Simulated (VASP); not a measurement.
InHg:

```
In Hg
1.0
     3.31875    0.00000    0.00000
    -1.65937    2.87412    0.00000
     0.00000    0.00000    5.02124
In Hg
1 1
Direct
  0.66667 0.33333 0.00000
  0.00000 0.00000 0.50000
```

The cell was built by a generator and needn't be a form met in nature.

* Program: VASP 6.6.1
* Task: relaxation of cell and atoms
* Functional: PBEsol
* Potentials or basis: VASP PAW PBE potentials, release 64 (In_d, Hg)
* Cutoff: 600 eV
* k mesh: 9 × 9 × 6
* Occupations: methfessel-paxton, width 0.2 eV
* Spin: no spin polarisation

At the start: pressure 1.1 GPa; volume 23.95 Å³/atom.

Q: How do energy, volume and symmetry change on relaxing?

A: Over 12 steps the energy falls by 6.0 meV/atom and the volume is 24.75 Å³/atom (+3.3 %); space group P-6m2 (No. 187, to 0.05 Å).

The path:
```tsv
step	energy change (eV)	largest force (eV/Å)	pressure (GPa)	volume (Å³)
1	0.0000	0.0000	1.12	47.90
2	-0.0048	0.0000	0.05	49.06
3	-0.0048	0.0000	-0.16	49.26
4	-0.0049	0.0000	-0.10	49.21
5	-0.0057	0.0000	-0.10	49.21
6	-0.0079	0.0000	0.03	49.21
7	-0.0117	0.0000	0.30	49.16
8	-0.0113	0.0000	0.39	49.14
9	-0.0117	0.0000	0.31	49.16
10	-0.0116	0.0000	-0.15	49.78
11	-0.0120	0.0000	0.08	49.43
12	-0.0121	0.0000	-0.01	49.49
```

Final structure:
```
In Hg
1.0
     3.43710    0.00000    0.00000
    -1.71855    2.97662    0.00000
     0.00000    0.00000    4.83763
In Hg
1 1
Direct
  0.66667 0.33333 0.00000
  0.00000 0.00000 0.50000
```

Caveat: the PAW data sets were made with another functional, which shifts forces and pressure a little.

Cost: the PBEsol cell relaxation behind this (2 atoms in its input) took 3.5 min of wall time on one MPI rank of Intel Xeon 6975P-C (Granite Rapids). The command was `mpirun -np 1 vasp_std > vasp.out`. The host was shared with other jobs, which can slow a run.
